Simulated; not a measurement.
The cell is BaTe in the NiAs structure; cell and atoms were relaxed with r2SCAN. The symmetry is P6_3/mmc (No. 194, hexagonal); a = 4.895 Å, c = 8.584 Å in the conventional setting, 44.54 Å³ an atom. Ba has 6 Te at 3.55 Å; Te has 6 Ba at 3.55 Å.

```cif
data_structure
_symmetry_space_group_name_H-M 'P6_3/mmc'
_symmetry_Int_Tables_number 194
_cell_length_a 4.8954
_cell_length_b 4.8954
_cell_length_c 8.5841
_cell_angle_alpha 90.000
_cell_angle_beta 90.000
_cell_angle_gamma 120.000
_cell_volume 178.15
loop_
_atom_site_label
_atom_site_type_symbol
_atom_site_symmetry_multiplicity
_atom_site_Wyckoff_symbol
_atom_site_fract_x
_atom_site_fract_y
_atom_site_fract_z
_atom_site_occupancy
Ba1 Ba 2 a 0.00000 0.00000 0.00000 1
Te1 Te 2 c 0.33333 0.66667 0.25000 1
```

3 runs of a PAW code on this cell differ in the functional (and in the settings that go with it). Levels are in eV from each run's valence top; v1 is the last filled band, c1 the first empty one.

Run A, mean stress -2.4 GPa (compression positive):
```tsv
point	v4	v3	v2	v1	c1	c2
Γ	-0.93	-0.23	0.00	0.00	1.67	2.54
M	-1.06	-1.02	-0.73	-0.35	1.62	2.92
K	-1.46	-1.03	-1.03	-0.47	3.18	3.33
A	-0.54	-0.54	-0.54	-0.54	2.90	2.90
```

Run B, mean stress -0.2 GPa (compression positive):
```tsv
point	v4	v3	v2	v1	c1	c2
Γ	-1.02	-0.26	0.00	0.00	3.23	4.21
M	-1.18	-1.16	-0.84	-0.41	3.13	4.54
K	-1.62	-1.15	-1.15	-0.58	4.88	4.95
A	-0.58	-0.58	-0.58	-0.58	4.50	4.50
```

Run C, mean stress -0.1 GPa (compression positive):
```tsv
point	v4	v3	v2	v1	c1	c2
Γ	-0.99	-0.26	0.00	0.00	2.77	3.75
M	-1.13	-1.13	-0.81	-0.39	2.69	4.06
K	-1.56	-1.11	-1.11	-0.55	4.37	4.46
A	-0.56	-0.56	-0.56	-0.56	4.02	4.02
```

Q: Match the runs to LDA, DDH-PBE0, PBE0.

A: A is LDA, B is PBE0, C is DDH-PBE0. In order of the gap: LDA 1.62, DDH-PBE0 2.69, PBE0 3.13 eV.

No spin polarisation and no zero-point or thermal motion; the cell was built from a prototype and may be hypothetical.

Spin-orbit coupling is left out, which matters wherever the heavy atoms make up the band edges.

The program warns that its thresholds are loose for a hybrid's stress.

The meshes of the hybrids are coarse, so their gaps aren't converged to the digits shown.

Cost: 7 timed runs behind this (inputs of 4 atoms) needed 5.9 s to 7.1 min of wall time each (median 26 s), on 2 threads of Intel Xeon at 2.7 GHz. For example: LDA single point, 5.9 s; PBE band structure, 12 s; PBE relaxation, 21 s; r2SCAN relaxation, 26 s; PBE0 single point, 5.2 min. Launch command: `dft run input.yaml --threads 2 --pin off --max-ram 2211MiB --backend cpu --events-out ev --progress --plain --runs-dir out`. Each time covers all that its run computed. The hosts were shared, so the times are rough. The program was a development build.
